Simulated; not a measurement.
Computed with DFT PBE, scalar-relativistic, plane waves, PAW. Settings: cutoff 420 eV, Γ-centred meshes spaced at most about 0.3 Å⁻¹, and about 0.25 Å⁻¹ or finer for metals (2π included), Gaussian smearing. No spin polarisation.

Temperature and zero-point effects are left out.

Compare these two cells of Si2Ge2Ir, each relaxed at this level.

A. Space group P3_121 (No. 152), trigonal, a = 5.970 Å, c = 8.403 Å. Si is surrounded by 2 Ir at 2.42–2.52 Å, 1 Si at 2.43 Å, 1 Ge at 2.50 Å and 1 Ge at 2.91 Å; around Ge lie 1 Si at 2.50 Å, 1 Ir at 2.51 Å, 1 Ge at 2.55 Å and 1 Ir at 2.69 Å; Ir has 4 Si at 2.42–2.52 Å, 2 Ge at 2.51 Å and 2 Ge at 2.69 Å.

B. Space group P4bm (No. 100), tetragonal, a = 5.793 Å, c = 5.046 Å. Si is surrounded by 1 Si at 2.42 Å, 2 Ir at 2.47 Å, 1 Ge at 2.48 Å and 1 Ge at 2.77 Å; Ge is surrounded by 1 Si at 2.48 Å, 2 Ir at 2.59 Å, 1 Si at 2.77 Å and 4 Ge at 2.90 Å; around Ir lie 4 Si at 2.47 Å and 4 Ge at 2.59 Å.

**Question.** Which form is favoured at zero pressure, and by what margin per atom?

**Answer.** B is lower, by 84 meV/atom. A has space group P3_121 (No. 152), 17.3 Å³/atom and no gap on its mesh; B has space group P4bm (No. 100), 16.9 Å³/atom and no gap. A holds Si–Si pairs (shortest 2.43 Å) and Ge–Ge pairs (shortest 2.55 Å); B holds Si–Si pairs (shortest 2.42 Å). Both come from invented guesses.

These runs have no spin–orbit coupling, which can matter for Ir. Cells relaxed within their symmetry can be saddle points.
